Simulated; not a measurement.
The system is CrN.

```
Cr N
1.0
     2.89625    0.00000    0.00000
    -1.44812    2.50822    0.00000
     0.00000    0.00000    2.82659
Cr N
1 1
Direct
  0.00000 0.00000 0.00000
  0.66667 0.33333 0.50000
```

The cell comes from a database or a generator and needn't be the stable form of this composition.

Base run:

| Item | Value |
| --- | --- |
| Program | unnamed code |
| Functional | PBE |
| Potentials or basis | built-in PAW |
| Cutoff | 420 eV (not typed: the program's choice for these potentials) |
| k mesh | 9 × 9 × 8 |
| Occupations | fermi-dirac, width 0.05 eV |
| Spin | collinear spin, ferromagnetic start |
| Starting moments | [4.5, 0.0] μB |
| Fixed moment | 4.5 μB |

Its results: pressure 19.2 GPa; site moments Cr +3.13; N +0.60 μB.

Question: The run is repeated on the same cell with these changes: fixed moment from 4.5 μB to 1.5 μB; moments at the start from [4.5, 0.0] to [1.5, 0.0]. What comes out?

Answer: Pressure -39.4 GPa; site moments Cr +1.49; N -0.19 μB.

Caveats: the total moment is fixed, so each spin has its own Fermi level; a cell with one magnetic atom can't hold antiferromagnetic order, which such compounds often take; the thresholds are loose for stress; the pressure on the cell as given is tens of GPa (some runs).

Run times: two timed runs behind this (PBE single point; inputs of 2 atoms) took 2.8 s of wall time each, on 2 threads of Arm Neoverse V1. Launch command: `dft run input.yaml --threads 2 --pin off --max-ram 5632MiB --backend cpu --events-out ev --progress --plain --runs-dir out`. The hosts were shared with other jobs. The program was a development build.
